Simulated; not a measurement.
From formation energies to a reaction energy: ZrNb2B4

The calculation used DFT PBE, scalar-relativistic, plane waves, PAW. All cells share a 420 eV cutoff and Γ-centred k meshes spaced about 0.3 Å⁻¹ or finer (0.25 for metals, 2π included). No spin polarisation.

Energies over the elements count from the elements' standard structures at the same level, with no fitted energy shifts.

These are static total energies at zero pressure. The k mesh leaves some 4 meV/atom of noise in the energy of each metallic cell.

A trial structure of ZrNb2B4 (reached from: a cell proposed by chemical analogy; relaxed: space group Immm (No. 71), a = 3.178 Å, b = 3.387 Å, c = 14.246 Å) has a formation energy of -0.873 eV/atom. It holds B–B chains (shortest 1.86 Å). At its composition the lowest mixture among the elements and 12 reference phases computed alike (others may be missing) consists of these:

```json
{"phase": "NbB (Cmcm)", "source": "Materials Project", "ΔE_f (eV/atom)": "-0.799"}
{"phase": "ZrB2 (P6/mmm)", "source": "Materials Project", "ΔE_f (eV/atom)": "-1.019"}
```

Problem. Write the balanced decomposition and find its energy per atom, per formula unit and per mole of formula units.

Solution. Balancing Zr, Nb and B gives ZrNb2B4 → 2 NbB + ZrB2. The left side holds 7 atoms, and the products take 4/7 (NbB) and 3/7 (ZrB2) of them. The mixture therefore lies at 4/7 × (-0.799) + 3/7 × (-1.019) = -0.893 eV/atom. The reaction energy is -0.893 − (-0.873) = -0.020 eV/atom. Times 7 atoms that is -0.140 eV per ZrNb2B4, and times 96.485 it is -14 kJ per mole of ZrNb2B4. Decomposition is downhill, so the trial structure is unstable against this mixture. A margin this small is within the errors of the functional.
